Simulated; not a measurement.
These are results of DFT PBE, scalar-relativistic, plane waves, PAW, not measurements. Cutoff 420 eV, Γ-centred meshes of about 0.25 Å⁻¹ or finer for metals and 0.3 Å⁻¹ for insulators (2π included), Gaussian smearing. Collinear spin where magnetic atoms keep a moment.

Structures of NaHf3NbBi3, relaxed with PBE:

A. (no moments)

```
Na Hf Nb Bi
1.0
     5.95428    0.00000    0.00000
     0.00000    5.95428    0.00000
     0.00000    0.00000    5.95428
Na Hf Nb Bi
1 3 1 3
Direct
  0.50000 0.50000 0.50000
  0.50000 0.00000 0.00000
  0.00000 0.50000 0.00000
  0.00000 0.00000 0.50000
  0.00000 0.00000 0.00000
  0.00000 0.50000 0.50000
  0.50000 0.00000 0.50000
  0.50000 0.50000 0.00000
```

B. (no moments)

```
Na Hf Nb Bi
1.0
     3.38265    1.95297    4.81392
    -3.38265    1.95297    4.81392
     0.00000   -3.90595    4.81392
Na Hf Nb Bi
1 3 1 3
Direct
  0.00000 0.00000 0.00000
  0.50000 0.50000 0.00000
  0.00000 0.50000 0.50000
  0.50000 0.00000 0.50000
  0.50000 0.50000 0.50000
  0.00000 0.00000 0.50000
  0.50000 0.00000 0.00000
  0.00000 0.50000 0.00000
```

C. (no moments)

```
Na Hf Nb Bi
1.0
     3.23849    1.86974    5.30496
    -3.23849    1.86974    5.30496
     0.00000   -3.73949    5.30496
Na Hf Nb Bi
1 3 1 3
Cartesian
  0.0000 0.0000 7.9574
  0.0000 1.8697 5.3050
  -1.6192 -0.9349 5.3050
  1.6192 -0.9349 5.3050
  0.0000 0.0000 0.0000
  0.0000 -1.8697 2.6525
  1.6192 0.9349 2.6525
  -1.6192 0.9349 2.6525
```

With PBE the energies per atom relative to A are: B −264 meV, C −73 meV.

Problem. Does r2SCAN, as single points on these cells at 500 eV, keep the order?

Solution. The order stays B < C < A.

| cell | group | coarse PBE screen (meV/atom, to 10) | PBE, fine mesh (meV/atom) | r2SCAN at the PBE cell (meV/atom) | r2SCAN pressure (GPa) | gap PBE (eV) | gap r2SCAN (eV) |
| --- | --- | --- | --- | --- | --- | --- | --- |
| A | Pm-3m | 0 | 0 | 0 | -1.0 | 0.00 | 0.00 |
| B | R-3m | -250 | -264 | -244 | -1.4 | 0.00 | 0.00 |
| C | R-3m | -50 | -73 | -14 | -1.4 | 0.00 | 0.00 |

Energies count from A, gaps are read on the mesh, and pressure is positive in compression.

Even the lowest cell shown lies +0.17 eV/atom against the elements' standard structures at this level. Spin–orbit coupling, which can matter for Bi and Hf, is left out. Trial moments fell under 0.15 μB along the way in Pm-3m and R-3m; another start might hold them. Cells relaxed within their symmetry can be saddle points.

Wall time of the runs, where recorded: PBE single point (3 runs, 8 atoms), 33 to 57 s each on one thread; r2SCAN single point (3 runs, 8 atoms), 59 to 79 s each on one thread; PBE cell relaxation (3 runs, 8 atoms), 3.2 to 7.2 min each on one thread; PBE phonon run, 12 min on 3 threads. They ran on Arm Neoverse V1. Launch command of the longest: `dft run input.yaml --threads 3 --pin off --max-ram 7680MiB --backend cpu --events-out ev --progress --plain --runs-dir out`. This isn't a like-for-like benchmark. The hosts were shared, and the program was a development build.
